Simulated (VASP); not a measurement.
# SnGe15 (F-43m) in VASP: a series of runs

The runs below take SnGe15 through relaxation of cell and atoms, with PBE.

All numbers are computed with VASP 6.6.1; they aren't measurements. Logs are shortened: lines on timing, memory, paths and dates and some standing lists are left out, and cuts for length are marked.

**1. The structure**

The structure is cubic, space group F-43m (No. 216). Conventional cell: a = 11.417 Å, b = 11.417 Å, c = 11.417 Å, α = 90.00°, β = 90.00°, γ = 90.00°. Sn (site symmetry -43m) is surrounded by 4 Ge at 2.47 Å. Ge (site symmetry 2mm) has 4 Ge at 2.47 Å as nearest neighbours. Ge (site symmetry -43m) has 4 Ge at 2.47 Å as nearest neighbours. Around Ge (site symmetry 3m) lie 1 Sn at 2.47 Å and 3 Ge at 2.47 Å. Ge (site symmetry 3m) has 4 Ge at 2.47 Å as nearest neighbours.

The cell was built by a generator and needn't be a form met in nature.

**2. Relaxation of cell and atoms, PBE**

Input file INCAR:

```
SYSTEM = SnGe15
ALGO = Normal ; EDIFF = 1E-6
EDIFFG = -0.01 ; ENCUT = 600
GGA = PE ; IBRION = 2
ISIF = 3 ; ISMEAR = 0
KPAR = 4 ; LASPH = .TRUE.
LCHARG = .FALSE. ; LREAL = .FALSE.
LWAVE = .FALSE. ; NELM = 80
NSW = 90 ; PREC = Accurate
SIGMA = 0.03
```

Input file KPOINTS:

```
k-points
0
G
  6 6 6
  0 0 0
```

Input file POSCAR:

```
SnGe15
1.0
    0.0000000000      5.7083741000     -5.7083741000
    5.7083741000      5.7083741000      0.0000000000
    5.7083741000      0.0000000000     -5.7083741000
Sn Ge
1 15
Direct
    0.5000000000      0.0000000000      0.5000000000
    0.5000000000      0.5000000000      0.5000000000
    0.0000000000      0.0000000000      0.5000000000
    0.0000000000      0.5000000000      0.5000000000
    0.5000000000      0.0000000000      0.0000000000
    0.5000000000      0.5000000000      0.0000000000
    0.0000000000      0.0000000000      0.0000000000
    0.0000000000      0.5000000000      0.0000000000
    0.3750000000      0.3750000000      0.3750000000
    0.3750000000      0.8750000000      0.3750000000
    0.8750000000      0.3750000000      0.3750000000
    0.8750000000      0.8750000000      0.3750000000
    0.3750000000      0.3750000000      0.8750000000
    0.3750000000      0.8750000000      0.8750000000
    0.8750000000      0.3750000000      0.8750000000
    0.8750000000      0.8750000000      0.8750000000
```

Potentials or basis: VASP PAW PBE potentials, release 64 (Sn_d, Ge_d).

The run is started by

```bash
cat potpaw_PBE.64/Sn_d/POTCAR potpaw_PBE.64/Ge_d/POTCAR > POTCAR
mpirun -np 4 vasp_std > vasp.out
```

OUTCAR:

```text
SYSTEM = SnGe15
   EDIFF = 1E-6
   EDIFFG = -0.01
   ENCUT = 600
   GGA = PE
   IBRION = 2
   ISIF = 3
   ISMEAR = 0
   LASPH = .TRUE.
   LREAL = .FALSE.
   NELM = 80
   NSW = 90
   PREC = Accurate

 ion  position               nearest neighbor table
   1  0.500  0.000  0.500-   9 2.47  10 2.47  12 2.47  14 2.47
   2  0.500  0.500  0.500-   9 2.47  10 2.47  11 2.47  13 2.47
   3  0.000  0.000  0.500-  10 2.47  11 2.47  12 2.47  16 2.47
   4  0.000  0.500  0.500-   9 2.47  11 2.47  12 2.47  15 2.47
   5  0.500  0.000  0.000-  10 2.47  13 2.47  14 2.47  16 2.47
   6  0.500  0.500  0.000-   9 2.47  13 2.47  14 2.47  15 2.47
[... 8 lines left out ...]
  15  0.875  0.375  0.875-   4 2.47   6 2.47   7 2.47   8 2.47
  16  0.875  0.875  0.875-   3 2.47   5 2.47   7 2.47   8 2.47

  LATTYP: Found a face centered cubic cell.
 ALAT       =    11.4167482000

  Lattice vectors:

 A1 = (   0.0000000000,   5.7083741000,  -5.7083741000)
 A2 = (   5.7083741000,   5.7083741000,   0.0000000000)
 A3 = (   5.7083741000,   0.0000000000,  -5.7083741000)

Analysis of symmetry for initial positions (statically):
=====================================================================
 Subroutine PRICEL returns:
 Original cell was already a primitive cell.

 Routine SETGRP: Setting up the symmetry group for a
 face centered cubic supercell.

 Subroutine GETGRP returns: Found 24 space group operations
 (whereof  4 operations were pure point group operations)
 out of a pool of 48 trial point group operations.

The static configuration has the point symmetry C_2v.
 The point group associated with its full space group is T_d .

Analysis of symmetry for dynamics (positions and initial velocities):
=====================================================================
 Subroutine PRICEL returns:
 Original cell was already a primitive cell.

 Routine SETGRP: Setting up the symmetry group for a
 face centered cubic supercell.

 Subroutine GETGRP returns: Found 24 space group operations
 (whereof  4 operations were pure point group operations)
 out of a pool of 48 trial point group operations.

The dynamic configuration has the point symmetry C_2v.
 The point group associated with its full space group is T_d .

 Subroutine INISYM returns: Found 24 space group operations
 (whereof  4 operations are pure point group operations),
 and found     1 'primitive' translations

----------------------------------------------------------------------------------------

                                     Primitive cell

  volume of cell :     372.0208

  direct lattice vectors                    reciprocal lattice vectors
     0.000000000  5.708374100 -5.708374100    -0.087590615  0.087590615 -0.087590615
     5.708374100  5.708374100  0.000000000     0.087590615  0.087590615  0.087590615
     5.708374100  0.000000000 -5.708374100     0.087590615 -0.087590615 -0.087590615

  length of vectors
     8.072860071  8.072860071  8.072860071     0.151711396  0.151711396  0.151711396

  position of ions in fractional coordinates (direct lattice)
     0.500000000  0.000000000  0.500000000
     0.500000000  0.500000000  0.500000000
     0.000000000  0.000000000  0.500000000
     0.000000000  0.500000000  0.500000000
     0.500000000  0.000000000  0.000000000
     0.500000000  0.500000000  0.000000000
[... 8 lines left out ...]
     0.875000000  0.375000000  0.875000000
     0.875000000  0.875000000  0.875000000

  ion indices of the primitive-cell ions
   primitive index   ion index
                 1           1
                 2           2
                 3           3
                 4           4
                 5           5
                 6           6
[... 8 lines left out ...]
                15          15
                16          16

----------------------------------------------------------------------------------------

 KPOINTS: k-points

Automatic generation of k-mesh.
 Grid dimensions read from file:
[... 24 lines left out ...]
  0.333333  0.000000  0.000000      8.000000
  0.500000  0.000000  0.000000      4.000000
  0.166667  0.166667  0.000000      6.000000
  0.333333  0.166667  0.000000     24.000000
[... 8 lines left out ...]
 -0.333333  0.333333  0.166667     24.000000
 -0.333333  0.500000  0.166667     12.000000
   k-points           NKPTS =     16   k-points in BZ     NKDIM =     16   number of bands    NBANDS=    134
   number of dos      NEDOS =    301   number of ions     NIONS =     16
   total plane-waves  NPLWV = 262144
   dimension x,y,z NGX =    64 NGY =   64 NGZ =   64
   dimension x,y,z NGXF=   128 NGYF=  128 NGZF=  128
   ions per type =               1  15
   NGX,Y,Z   is equivalent  to a cutoff of  13.18, 13.18, 13.18 a.u.
   NGXF,Y,Z  is equivalent  to a cutoff of  26.36, 26.36, 26.36 a.u.
 SYSTEM =  SnGe15
   PREC   = accura    normal or accurate (medium, high low for compatibility)
   ISTART =      0    job   : 0-new  1-cont  2-samecut
   ICHARG =      2    charge: 1-file 2-atom 10-const
   ISPIN  =      1    spin polarized calculation?
   LNONCOLLINEAR =      F non collinear calculations
   LSORBIT =      F    spin-orbit coupling
   LASPH  =      T    aspherical Exc in radial PAW
   ENCUT  =  600.0 eV  44.10 Ry    6.64 a.u.  16.12 16.12 16.12*2*pi/ulx,y,z
   NELM   =     80;   NELMIN=  2; NELMDL= -5     # of ELM steps
   EDIFF  = 0.1E-05   stopping-criterion for ELM
   LREAL  =      F    real-space projection
   EDIFFG = -.1E-01   stopping-criterion for IOM
   NSW    =     90    number of steps for IOM
   IBRION =      2    ionic relax: 0-MD 1-quasi-New 2-CG
   NFREE  =      1    steps in history (QN), initial steepest desc. (CG)
   ISIF   =      3    stress and relaxation
   ISYM   =      2    0-nonsym 1-usesym 2-fastsym
   POTIM  = 0.5000    time-step for ionic-motion
   TEBEG  =    0.0;   TEEND  =   0.0 temperature during run
   PSTRESS=    0.0 pullay stress
   NELECT =     224.0000    total number of electrons
   NUPDOWN=      -1.0000    fix difference up-down
   EMIN   =  10.00;   EMAX   =-10.00  energy-range for DOS
   EFERMI =   0.00;   METHOD = LEGACY
   ISMEAR =     0;   SIGMA  =   0.03  broadening in eV -4-tet -1-fermi 0-gaus
   EFERMI_NEDOS =   21; number of points for ismear=-14 and -15
   IALGO  =     38    algorithm
   IMIX   =      4    mixing-type and parameters
     AMIX     =   0.40;   BMIX     =  1.00
     AMIX_MAG =   1.60;   BMIX_MAG =  1.00
  volume/ion in A,a.u.               =      23.25       156.91
  Fermi-wavevector in a.u.,A,eV,Ry     =   1.382404  2.612365 26.001300  1.911042
  Thomas-Fermi vector in A             =   2.507099
   LORBIT       =      0    0 simple, 1 ext, 2 COOP (PROOUT), +10 PAW based schemes
   GGA     = PE    functional components
   LHFCALC =     F    Hartree Fock is set to
   AEXX    =    0.0000 exact exchange contribution
   IVDW    =     0    specifies the selected vdW correction
   LEPSILON=     F    determine dielectric tensor
   LRPA    =     F    only Hartree local field effects (RPA)
 conjugate gradient relaxation of ions
 non-spin polarized calculation
 Gauss-broadening in eV      SIGMA  =   0.03
  energy-cutoff  :      600.00
  volume of cell :      372.02
 maximum number of plane-waves:     12446
   NGX = 33   NGY = 33   NGZ = 33

--------------------------------------- Ionic step        1  -------------------------------------------

 number of electron     224.0000211 magnetization

 Free energy of the ion-electron system (eV)
  ---------------------------------------------------
  ext. energy  EPLUGINS =         0.00000000
  ---------------------------------------------------
  free energy    TOTEN  =       -70.79893410 eV

  energy without entropy =      -70.79871161  energy(sigma->0) =      -70.79882286

 E-fermi :   5.1028     XC(G=0):  -9.8572

 val. band max:        5.0938811059   @ k =   0.0000   0.0000   0.0000
 cond. band min:       5.1587796826   @ k =   0.0000   0.0000   0.0000
 fundamental gap:      0.0648985767
 Fermi energy:         5.1027751492

 k-point     1 :       0.0000    0.0000    0.0000
  band No.  band energies     occupation
      1     -19.7454      2.00000
      2     -19.7454      2.00000
      3     -19.7454      2.00000
      4     -19.7437      2.00000
      5     -19.7437      2.00000
      6     -19.7437      2.00000
[... 2021 lines left out ...]
    123       8.2403      0.00000
    124       8.3712      0.00000
 [bands above 124 left out]

------------------------ aborting loop because EDIFF is reached ----------------------------------------

  FORCE on cell =-STRESS in cart. coord.  units (eV):
  Direction    XX          YY          ZZ          XY          YZ          ZX
  --------------------------------------------------------------------------------------
  -------------------------------------------------------------------------------------
  Total        9.6510735      9.6510735      9.6510735     -0.0000000     -0.0000000     -0.0000000
  in kB       41.5641523     41.5641523     41.5641523     -0.0000000     -0.0000000     -0.0000000
  external PRESSURE =      41.5641523 kB  Pullay stress =       0.0000000 kB
[... 131 lines left out ...]
  FREE ENERGIE OF THE ION-ELECTRON SYSTEM (eV)
  ---------------------------------------------------
  free  energy   TOTEN  =       -71.2903625911 eV

  energy  without entropy=      -71.2899204671  energy(sigma->0) =      -71.29014153

[... ionic steps 4 to 10 ...]

--------------------------------------- Ionic step       11  -------------------------------------------

 number of electron     223.9999872 magnetization

------------------------ aborting loop because EDIFF is reached ----------------------------------------
[... 95 lines left out ...]
--------------------------------------- Ionic step       13  -------------------------------------------

 number of electron     223.9999872 magnetization

 Free energy of the ion-electron system (eV)
  ---------------------------------------------------
  ext. energy  EPLUGINS =         0.00000000
  ---------------------------------------------------
  free energy    TOTEN  =       -71.31758121 eV

  energy without entropy =      -71.31714082  energy(sigma->0) =      -71.31736102

 E-fermi :   4.4561     XC(G=0):  -9.5831

 val. band max:        4.4194407321   @ k =   0.1667   0.0000   0.0000
 cond. band min:       4.5248840430   @ k =   0.1667   0.0000   0.0000
 fundamental gap:      0.1054433109
 Fermi energy:         4.4560631003

 k-point     1 :       0.0000    0.0000    0.0000
  band No.  band energies     occupation
      1     -20.2870      2.00000
      2     -20.2870      2.00000
      3     -20.2870      2.00000
      4     -20.2802      2.00000
      5     -20.2802      2.00000
      6     -20.2802      2.00000
[... 2021 lines left out ...]
    123       7.6973      0.00000
    124       7.7158      0.00000
 [bands above 124 left out]

------------------------ aborting loop because EDIFF is reached ----------------------------------------

  FORCE on cell =-STRESS in cart. coord.  units (eV):
  Direction    XX          YY          ZZ          XY          YZ          ZX
  --------------------------------------------------------------------------------------
  -------------------------------------------------------------------------------------
  Total        0.0949075      0.0949075      0.0949075      0.0000000     -0.0000000      0.0000000
  in kB        0.3852956      0.3852956      0.3852956      0.0000000     -0.0000000      0.0000000
  external PRESSURE =       0.3852956 kB  Pullay stress =       0.0000000 kB
[... 31 lines left out ...]
  FREE ENERGIE OF THE ION-ELECTRON SYSTEM (eV)
  ---------------------------------------------------
  free  energy   TOTEN  =       -71.3175812119 eV

  energy  without entropy=      -71.3171408221  energy(sigma->0) =      -71.31736102

 reached required accuracy - stopping structural energy minimisation
```

Run time: 38 min. Hardware: 4 MPI ranks of Intel Xeon 6975P-C (Granite Rapids), shared host; peak memory 1.1 GiB.

What came out:

```
Free energy                            : -71.3176 eV
Relaxed volume                         : 24.67 Å³/atom
Relaxed cell                           : a = 8.233 Å, b = 8.233 Å, c = 8.233 Å, α = 60.00°, β = 60.00°, γ = 60.00°
Space group after relaxing (to 0.05 Å) : F-43m (No. 216)
Energy gained by relaxing              : 32.4 meV/atom
Ionic steps                            : 13
Pressure after relaxing                : 0.0 GPa
Band gap on the k mesh                 : none (metal or under the smearing width)
```

Step by step:
```csv
step,energy change (eV),largest force (eV/Å),pressure (GPa),volume (Å³)
1,0.0000,1.5111,4.16,372.02
2,-0.4657,0.1556,-1.44,405.45
3,-0.4914,0.3714,-0.48,398.61
4,-0.5162,0.1178,-0.10,395.40
5,-0.5184,0.0195,0.05,394.14
6,-0.5184,0.0197,0.07,394.05
7,-0.5186,0.0074,0.09,394.55
8,-0.5177,0.0482,-0.12,395.79
9,-0.5186,0.0157,-0.09,394.88
10,-0.5186,0.0094,-0.07,394.70
11,-0.5186,0.0094,0.10,394.63
12,-0.5186,0.0106,-0.06,394.67
13,-0.5186,0.0081,0.04,394.65
```

Final structure:
```
Sn Ge
1.0
     0.00000    5.82187   -5.82187
     5.82187    5.82187    0.00000
     5.82187    0.00000   -5.82187
Sn Ge
1 15
Direct
  0.50000 0.00000 0.50000
  0.49957 0.50043 0.49957
  0.00043 0.99957 0.49957
  0.00043 0.50043 0.49957
  0.49957 0.99957 0.00043
  0.49957 0.50043 0.00043
  0.00043 0.99957 0.00043
  0.00000 0.50000 0.00000
  0.37061 0.38817 0.37061
  0.37061 0.87061 0.37061
  0.87516 0.37516 0.37453
  0.88817 0.87061 0.37061
  0.37453 0.37516 0.87516
  0.37061 0.87061 0.88817
  0.87516 0.37516 0.87516
  0.87516 0.87453 0.87516
```

Levels at points of the mesh, in eV from the Fermi level:
```csv
k point,band 109,band 110,band 111,band 112,band 113,band 114,band 115,band 116
"(0.00, 0.00, 0.00)",-1.07,-0.64,-0.04,-0.04,-0.04,0.12,0.12,0.12
"(0.50, 0.00, 0.00)",-0.82,-0.82,-0.60,-0.60,0.35,0.60,1.36,1.38
"(0.50, 0.50, 0.00)",-1.47,-1.34,-1.15,-1.15,1.10,1.13,1.74,1.74
```

**3. Relaxation of cell and atoms, PBE**

This run uses another cell than the first one, of 24.67 Å³/atom, 1.061 times its volume.

INCAR: that of step 2 with these lines changed.

```diff
@@ -1,4 +1,4 @@
 SYSTEM = SnGe15
-ALGO = Normal ; EDIFF = 1E-6
-EDIFFG = -0.01 ; ENCUT = 600
+ALGO = Normal ; EDIFF = 1E-7
+EDIFFG = -0.005 ; ENCUT = 600
 GGA = PE ; IBRION = 2
```

KPOINTS is that of step 2.

Input file POSCAR:

```
SnGe15                                  
1.0
   -0.0000000000      5.8218689009     -5.8218689009
    5.8218689009      5.8218689009     -0.0000000000
    5.8218689009      0.0000000000     -5.8218689009
  Sn              Ge            
     1    15
Direct
     0.5000000000000000    0.0000000000000000    0.5000000000000000
     0.4995686237064344    0.5004313762935655    0.4995686237064344
     0.0004313762935656    0.9995686237064345    0.4995686237064344
     0.0004313762935656    0.5004313762935655    0.4995686237064344
     0.4995686237064344    0.9995686237064345    0.0004313762935656
     0.4995686237064344    0.5004313762935655    0.0004313762935656
     0.0004313762935656    0.9995686237064345    0.0004313762935656
     0.0000000000000000    0.5000000000000000    0.0000000000000000
     0.3706110654089135    0.3881668037732591    0.3706110654089135
     0.3706110654089135    0.8706110654089139    0.3706110654089135
     0.8751566993991156    0.3751566993991156    0.3745299018026534
     0.8881668037732592    0.8706110654089139    0.3706110654089135
     0.3745299018026534    0.3751566993991156    0.8751566993991156
     0.3706110654089135    0.8706110654089139    0.8881668037732592
     0.8751566993991156    0.3751566993991156    0.8751566993991156
     0.8751566993991156    0.8745299018026533    0.8751566993991156
```

Potentials or basis: VASP PAW PBE potentials, release 64 (Sn_d, Ge_d).

The run is started by

```bash
cat potpaw_PBE.64/Sn_d/POTCAR potpaw_PBE.64/Ge_d/POTCAR > POTCAR
mpirun -np 4 vasp_std > vasp.out
```

Run time: 11 min. Hardware: 4 MPI ranks of Intel Xeon 6975P-C (Granite Rapids), shared host; peak memory 1.3 GiB.

Results (log left out):

* Free energy: -71.3194 eV
* Relaxed volume: 24.66 Å³/atom
* Relaxed cell: a = 8.233 Å, b = 8.233 Å, c = 8.233 Å, α = 60.00°, β = 60.00°, γ = 60.00°
* Space group after relaxing (to 0.05 Å): F-43m (No. 216)
* Energy gained by relaxing: 0.0 meV/atom
* Ionic steps: 2
* Pressure after relaxing: 0.0 GPa
* Band gap on the k mesh: none (metal or under the smearing width)

Forces on the atoms (eV/Å):
```
Sn   0.000  0.000  0.000
Ge   0.000  0.000 -0.002
Ge   0.002  0.000  0.000
Ge   0.000 -0.002  0.000
Ge   0.000  0.002  0.000
Ge  -0.002  0.000  0.000
Ge   0.000  0.000  0.002
Ge   0.000  0.000  0.000
Ge  -0.001 -0.001 -0.001
Ge   0.001  0.001 -0.001
Ge  -0.001  0.001  0.001
Ge   0.001 -0.001  0.001
Ge   0.001 -0.001  0.001
Ge  -0.001  0.001  0.001
Ge   0.001  0.001 -0.001
Ge  -0.001 -0.001 -0.001
```

Final structure:
```
CELL_PARAMETERS angstrom
0.00000 5.82143 -5.82143
5.82143 5.82143 0.00000
5.82143 0.00000 -5.82143
ATOMIC_POSITIONS crystal
Sn 0.50000 0.00000 0.50000
Ge 0.49959 0.50041 0.49959
Ge 0.00041 0.99959 0.49959
Ge 0.00041 0.50041 0.49959
Ge 0.49959 0.99959 0.00041
Ge 0.49959 0.50041 0.00041
Ge 0.00041 0.99959 0.00041
Ge 0.00000 0.50000 0.00000
Ge 0.37063 0.38811 0.37063
Ge 0.37063 0.87063 0.37063
Ge 0.87517 0.37517 0.37449
Ge 0.88811 0.87063 0.37063
Ge 0.37449 0.37517 0.87517
Ge 0.37063 0.87063 0.88811
Ge 0.87517 0.37517 0.87517
Ge 0.87517 0.87449 0.87517
```

Levels at points of the mesh, in eV from the Fermi level:
| k point | band 108 | band 109 | band 110 | band 111 | band 112 | band 113 | band 114 | band 115 | band 116 | band 117 |
| --- | --- | --- | --- | --- | --- | --- | --- | --- | --- | --- |
| (0.00, 0.00, 0.00) | -1.07 | -1.07 | -0.64 | -0.04 | -0.04 | -0.04 | 0.12 | 0.12 | 0.12 | 0.37 |
| (0.50, 0.00, 0.00) | -2.03 | -0.82 | -0.82 | -0.60 | -0.60 | 0.35 | 0.61 | 1.36 | 1.38 | 1.38 |
| (0.50, 0.50, 0.00) | -1.74 | -1.47 | -1.34 | -1.16 | -1.16 | 1.10 | 1.13 | 1.74 | 1.74 | 1.96 |
